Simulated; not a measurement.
The system is AlCu.

```
Al Cu
1.0
     0.00000    2.25677    2.25677
     2.25677    0.00000    2.25677
     2.25677    2.25677    0.00000
Al Cu
1 1
Direct
  0.75000 0.75000 0.75000
  0.00000 0.00000 0.00000
```

The cell was built by a generator and needn't be a form met in nature.

| Property | Result |
| --- | --- |
| Program | unnamed code |
| Task | single point |
| Functional | PBE |
| Potentials or basis | all-electron LAPW, scalar-relativistic |
| Cutoff | 464 eV (chosen from the basis error) |
| Basis error allowed | 0.001 eV/atom |
| k mesh | 10 × 10 × 10 |
| Occupations | fermi-dirac, width 0.05 eV |
| Spin | no spin polarisation |

On this cell: pressure 114.9 GPa; largest force zero by symmetry; band gap on the k mesh none (metal or under the smearing width).

The same run follows on a disturbed copy (atoms moved at random, drawn with an rms of 0.05 Å):

```
Al Cu
1.0
     0.00000    2.25677    2.25677
     2.25677    0.00000    2.25677
     2.25677    2.25677    0.00000
Al Cu
1 1
Cartesian
  3.3933 3.3597 3.3267
  0.0242 -0.0111 0.0236
```

What changes?

The energy (extrapolated to zero smearing) moves by +41.5 meV/atom; pressure 115.7 GPa; largest force 1.935 eV/Å; band gap on the k mesh none (metal or under the smearing width).

Forces on the atoms (eV/Å):
```
Al   0.276  0.224  1.902
Cu  -0.276 -0.224 -1.902
```

Stress tensor (GPa, compression positive):
```
116.59 -23.12  -3.77
-23.12 116.61  -4.26
 -3.77  -4.26 113.78
```

Caveats: the pressure on the cell as given is tens of GPa (some runs); the cell as given lies far from equilibrium (some runs).

Time and hardware: of two timed runs behind this (PBE single point; inputs of 2 atoms), the shorter took 16 s of wall time and the longer 2.9 min, on one thread of Arm Neoverse V2. Launch command: `dft run input.yaml --threads 1 --pin off --max-ram 3072MiB --backend cpu --events-out ev --progress --plain --runs-dir out`. The hosts were shared, and the program was a development build.
